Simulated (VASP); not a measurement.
Crystal: GeSe.

```
CELL_PARAMETERS angstrom
0.00000 2.80845 2.80845
2.80845 0.00000 2.80845
2.80845 2.80845 0.00000
ATOMIC_POSITIONS crystal
Ge 0.00000 0.00000 0.00000
Se 0.50000 0.50000 0.50000
```

The cell was built by a generator and needn't be a form met in nature.

- Program: VASP 6.6.1
- Task: relaxation of cell and atoms
- Functional: PBEsol
- Potentials or basis: VASP PAW PBE potentials, release 64 (Ge_d, Se)
- Cutoff: 600 eV
- k mesh: 12 × 12 × 12
- Occupations: gaussian, width 0.01 eV
- Spin: no spin polarisation

At the start: pressure -1.7 GPa; volume 22.15 Å³/atom.

Task: Where does the relaxation end?

Result: Over 5 steps the energy falls by 3.6 meV/atom and the volume is 21.52 Å³/atom (-2.8 %); space group Fm-3m (No. 225, to 0.05 Å).

Step by step:
```tsv
step	energy change (eV)	largest force (eV/Å)	pressure (GPa)	volume (Å³)
1	0.0000	0.0000	-1.70	44.30
2	-0.0068	0.0000	0.27	42.81
3	-0.0071	0.0000	-0.04	43.01
4	-0.0071	0.0000	0.08	42.98
5	-0.0071	0.0000	-0.03	43.04
```

Final structure:
```xyz
2
Lattice="0.0000 2.7816 2.7816 2.7816 0.0000 2.7816 2.7816 2.7816 0.0000" Properties=species:S:1:pos:R:3 pbc="T T T"
Ge    2.7816    2.7816    0.0000
Se    2.7816    2.7816    2.7816
```

Caveat: the PAW data sets were made with another functional, which shifts forces and pressure a little.

The PBEsol cell relaxation behind this (2 atoms in its input) took 44 s (wall time) on one MPI rank of Intel Xeon 6975P-C (Granite Rapids). The command was `mpirun -np 1 vasp_std > vasp.out`. The host was shared with other jobs, which can slow a run.
